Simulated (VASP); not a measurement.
From VASP inputs to the unnamed code: SnTe$_{2}$ (distorted CdCl2 (3R octahedral) bulk)

INCAR

```
NBANDS = 20
GGA = PE
ENCUT = 520
ISMEAR = -1
SIGMA = 0.02
NELM = 120
LASPH = .TRUE.
IBRION = -1
EDIFF = 1E-7
LREAL = .FALSE.
NSW = 0
LCHARG = .FALSE.
ISIF = 2
PREC = Accurate
LWAVE = .FALSE.
```

KPOINTS

```
KPOINTS created by Atomic Simulation Environment
0
Gamma
6 6 6
0 0 0
```

POSCAR

```
Sn Te
 1.0000000000000000
     2.1425000000000001    1.0355000000000001    6.2662000000000004
    -2.0539999999999998    1.0863000000000000    6.2271000000000001
     0.0882000000000000   -2.5127999999999999    6.3215000000000003
 Sn  Te
   1   2
Cartesian
  0.2002826700000000 -2.1150613099999998  6.3731523700000006
 -0.0166316199999999 -0.1209793400000000  4.6760519800000004
  0.2101117900000001 -0.3289540900000000 14.1752306700000013
```

VASP ran with the recommended PBE PAW datasets (26 valence electrons in the cell).

Problem. Write an unnamed-code input for this cell and level of theory.

Solution. 

```yaml
crystal:
  lattice:
    - [2.1425, 1.0355, 6.2662]
    - [-2.054, 1.0863, 6.2271]
    - [0.0882, -2.5128, 6.3215]
  atoms:
    - { symbol: Sn, position: [0.0869, 0.0314, 0.8911] }
    - { symbol: Te, position: [0.2306, 0.2596, 0.2554] }
    - { symbol: Te, position: [0.7669, 0.7304, 0.7627] }
kpoints:
  mp_grid: { grid: [6, 6, 6] }
hamiltonian:
  xc: pbe
scf:
  occupations: { method: fermi_dirac, width: 0.02 }
  n_extra_bands: 4
output:
  forces: true
  stress: true
  eigenvalues: true
```

Other inputs would serve too.

```json
{"": "gap between bands v and c on the k mesh", "VASP": "-0.63 eV (bands overlap: a metal)", "unnamed code": "-0.63 eV (bands overlap: a metal)"}
{"": "least direct gap on the k mesh", "VASP": "0.17 eV", "unnamed code": "0.15 eV"}
{"": "pressure", "VASP": "8.3 GPa", "unnamed code": "8.3 GPa"}
{"": "largest force", "VASP": "2.18 eV/Å", "unnamed code": "2.16 eV/Å"}
```

The two codes use different PAW datasets and cutoffs. VASP's cell holds 26 valence electrons and the unnamed code's 46. The unnamed code's stress includes a Pulay correction; VASP's doesn't.

The PBE single point behind this (3 atoms in its input) took 3.5 min of wall time on one MPI rank of Intel Xeon 6975P-C. Launch command: `mpirun -np 1 vasp_std`. The host was shared with other jobs, which can slow a run.
